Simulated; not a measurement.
All numbers below come from DFT PBE, scalar-relativistic, plane waves, PAW. Settings: cutoff 420 eV, Γ-centred meshes spaced at most about 0.3 Å⁻¹, and about 0.25 Å⁻¹ or finer for metals (2π included), Gaussian smearing. No spin polarisation.

Temperature and zero-point effects are left out.

Question: Order these relaxed structures of SrCa2 by energy, lowest first, with the energy over the lowest of them.
A.

```
CELL_PARAMETERS angstrom
0.00000 6.07822 6.07822
6.07822 0.00000 6.07822
6.07822 6.07822 0.00000
ATOMIC_POSITIONS crystal
Sr 0.50000 0.50000 0.50000
Sr 0.25000 0.25000 0.25000
Sr 0.75000 0.75000 0.75000
Ca 0.21704 0.78296 0.78296
Ca 0.78296 0.21704 0.21704
Ca 0.78296 0.21704 0.78296
Ca 0.21704 0.78296 0.21704
Ca 0.78296 0.78296 0.21704
Ca 0.21704 0.21704 0.78296
```

B.

```
CELL_PARAMETERS angstrom
-2.01714 2.83260 6.04706
2.01714 -2.83260 6.04706
2.01714 2.83260 -6.04706
ATOMIC_POSITIONS crystal
Sr 0.00000 0.00000 0.00000
Ca 0.32987 0.32987 0.00000
Ca 0.67013 0.67013 0.00000
```

Answer: B (0 meV/atom), A (257 meV/atom). Forms: B Immm; A Fm-3m. Counting all near atoms (those within 1.25 times the shortest distance at each site; a plus sign parts nearer from farther groups; a slash parts the counts of unlike sites): B has Sr 12, Ca 12; A has Sr 6/12+4, Ca 5. Both come from invented guesses.

Cells relaxed within their symmetry can be saddle points. Some types were kept out of the candidates beforehand, so the set may lack a known form.
